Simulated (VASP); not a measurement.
Runs of VASP 6.6.1 on Al32HO48F. The cell holds a slab with vacuum, 82 atoms: a = 9.518 Å, b = 9.518 Å, c = 23.672 Å, α = 90.00°, β = 90.00°, γ = 120.00°. The cell was built by a generator and needn't be a form met in nature.

| level | gap on the mesh (eV) |
| --- | --- |
| PBE | 0.50 |
| RPBE+D3(BJ) | 0.48 |
| rev-vdW-DF2 | 0.46 |
| optB86b-vdW | 0.46 |
| RPBE | 0.48 |
| r2SCAN+rVV10 | (a) |

Alike in all rows: task single point; potentials or basis VASP PAW PBE potentials, release 64 (Al, O, F, H); no spin polarisation; cell as given; k mesh 1 × 1 × 1; cutoff (eV) 400; smearing gaussian 0.05 eV.

Problem. Fill in the values left out.

Solution. (a) 0.79.

A k mesh can miss the band edges.

Not every run made on this cell is shown here.

Time and hardware: 6 timed runs behind this (inputs of 82 atoms) took 2.8 to 21 min of wall time each (median 4.2 min), on one NVIDIA H100 GPU, with one MPI rank of AMD EPYC 7R13 (Zen 3). The hosts and some GPUs were shared, so the times are rough.
